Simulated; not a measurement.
An added Zn started as a split pair with a Zn atom in zincblende ZnSe, 65 atoms, charge 0

All numbers come from an electronic-structure code (PAW, plane waves, no spin–orbit coupling) at the single k point (¼, ¼, ¼) without its symmetry partners. The atoms were relaxed with PBEsol in a fixed cell; other functionals are single points on those atoms unless said otherwise. The valence top and gap of the host come from its small cell on a dense mesh, with the band extrema sought between the mesh points, lined up by the mean potential, PBEsol gap 1.24 eV, r²SCAN gap 1.94 eV.

Relaxed structure:

```
Zn Se
1.0
    11.26675    0.00000    0.00000
     0.00000   11.26675    0.00000
     0.00000    0.00000   11.26675
Zn Se
33 32
Cartesian
  0.0309 0.0237 0.0289
  0.0033 11.2629 5.6532
  0.0136 5.6485 0.0007
  11.2461 5.6750 5.6768
  5.6557 0.0066 0.0007
  5.6822 11.2391 5.6768
  5.6849 5.6776 11.2319
  4.2209 4.2135 4.2346
  2.8361 2.8288 11.2520
  2.7897 2.7827 5.7263
  2.8436 8.4838 0.0204
  2.8249 8.5184 5.6689
  8.4910 2.8363 0.0203
  8.5254 2.8176 5.6689
  8.4753 8.4682 0.0252
  8.4721 8.4650 5.6612
  2.8318 11.2630 2.8262
  2.8446 0.0040 8.4920
  2.8087 5.7084 2.7905
  2.8279 5.6745 8.5131
  8.4937 0.0077 2.8430
  8.4749 0.0234 8.4688
  8.5249 5.6705 2.8164
  8.4875 5.6535 8.4748
  0.0031 2.8248 2.8262
  0.0111 2.8374 8.4920
  0.0147 8.4865 2.8428
  0.0305 8.4676 8.4689
  5.7157 2.8013 2.7903
  5.6818 2.8209 8.5132
  5.6777 8.5176 2.8163
  5.6608 8.4802 8.4747
  5.6725 5.6652 5.6568
  1.4387 1.4315 1.4256
  1.3945 1.3872 7.0931
  1.4019 7.0822 1.4031
  1.4338 7.0619 7.0589
  7.0895 1.3946 1.4031
  7.0691 1.4266 7.0589
  7.0676 7.0605 1.4255
  7.0584 7.0511 7.0667
  4.2644 4.2570 1.3181
  4.2367 4.2294 7.1718
  4.2510 9.8857 1.4064
  4.2492 9.8771 7.0839
  9.8928 4.2439 1.4064
  9.8843 4.2419 7.0840
  9.8833 9.8761 1.4192
  9.8727 9.8655 7.0710
  4.2620 1.3288 4.2571
  4.2520 1.4068 9.8769
  4.2353 7.1754 4.2270
  4.2495 7.0890 9.8763
  9.8913 1.4045 4.2439
  9.8805 1.4140 9.8838
  9.8793 7.0845 4.2477
  9.8791 7.0687 9.8723
  1.3358 4.2549 4.2571
  1.4139 4.2448 9.8771
  1.4117 9.8841 4.2439
  1.4213 9.8732 9.8838
  7.1826 4.2280 4.2268
  7.0962 4.2423 9.8764
  7.0917 9.8722 4.2477
  7.0759 9.8719 9.8723
```

Chemical potentials μ are those of reference phases of the elements at zero temperature by the same functional (the usual solids, diamond for C, grey Sn, and the molecules H2, N2, O2, F2, Cl2, Br2 and S8).

```
functional  E(defect) − E(host) − Σ nμ + q·E_VBM (eV)  monopole (eV)  alignment (eV)  formation energy at E_F = VBM (eV)  moment (μB)            wall time, shared host
    PBEsol                                       2.69           0.00            0.00                                2.69  0 (no spin)  19 s on NVIDIA H100 (relaxation)
```

Problem. Estimate the formation energy and moment that r²SCAN gives on these atoms.

Solution. 3.25 eV at E_F = VBM, moment 0 (no spin).

r²SCAN one-electron levels near the gap (the ten most localised at most), from the host's valence top:

```tsv
level (eV)	spin	filling	atoms sharing it	element of the atom with most weight
-0.12	both	2.00	50.0	spread
-0.12	both	2.00	50.0	spread
1.70	both	2.00	9.0	Zn
```

The charge may sit partly in a band of the host, at the cell's one k point and not at the band edge; then the formation energy is too high and the charge correction doesn't apply as it stands.

All elements are taken at their own reference at once; growth conditions shift these energies, within the limits that competing phases set.

One k point and a cell of this size can leave errors of several tenths of an eV in such numbers.
